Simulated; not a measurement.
# LaBi: a single-point run

Wanted: a converged single-point run for LaBi, and a check of what comes out. The structure is shown as the input types it. The cell is built on a prototype (zincblende) and needn't be the phase found in nature.

Method: density functional or hybrid calculation with the settings of its input, plane waves (as first typed).

4 further runs of the same task are left out: 4 that didn't finish.

### 1 The structure to begin with

It takes space group F-43m (No. 216, cubic). The conventional cell has a = 7.388 Å, b = 7.388 Å, c = 7.388 Å, α = 90.00°, β = 90.00°, γ = 90.00°. La (site symmetry -43m) has 4 Bi at 3.20 Å as nearest neighbours. Bi (site symmetry -43m) is surrounded by 4 La at 3.20 Å.

Coordinates:

```
CELL_PARAMETERS angstrom
0.00000 3.69402 3.69402
3.69402 0.00000 3.69402
3.69402 3.69402 0.00000
ATOMIC_POSITIONS crystal
La 0.00000 0.00000 0.00000
Bi 0.25000 0.25000 0.25000
```

### 2 Running it

input.yaml reads:

```yaml
crystal:
  lattice:
    - [0.0, 3.6940207657, 3.6940207657]
    - [3.6940207657, 0.0, 3.6940207657]
    - [3.6940207657, 3.6940207657, 0.0]
  atoms:
    - { symbol: La, position: [0.0, 0.0, 0.0] }
    - { symbol: Bi, position: [0.25, 0.25, 0.25] }
kpoints:
  mp_grid: { grid: [4, 4, 4] }
hamiltonian:
  xc: pbe
scf:
  occupations: { method: fixed }
  n_extra_bands: 4
  max_iter: 61
output:
  forces: true
  stress: true
  eigenvalues: true
basis:
  ecutwfc: 80
```

Run with:

```
dft run input.yaml --threads 4 --pin off --max-ram 3686MiB --backend cpu --events-out ev --progress --plain --runs-dir out
```

Q: Will this input give a usable result? If not, why, and what should change?

The program finished normally, with warnings (band overlap at count, cutoff below recommended, metallic iterate). Its log warns: «basis.ecutwfc = 80 eV is below the records' recommended 420 eV ...»

In the input, basis.ecutwfc is 80. The cutoff lies far under what these potentials need. The potentials' recommended cutoff is 420 eV.

To check: delete basis.ecutwfc (the default then holds).

Timing: of two timed runs behind this (inputs of 2 atoms), the shorter took 0.95 s of wall time and the longer 1.8 s, on 4 threads (processor not recorded). Among them: PBE single point, 1.8 s. The program was a development build.
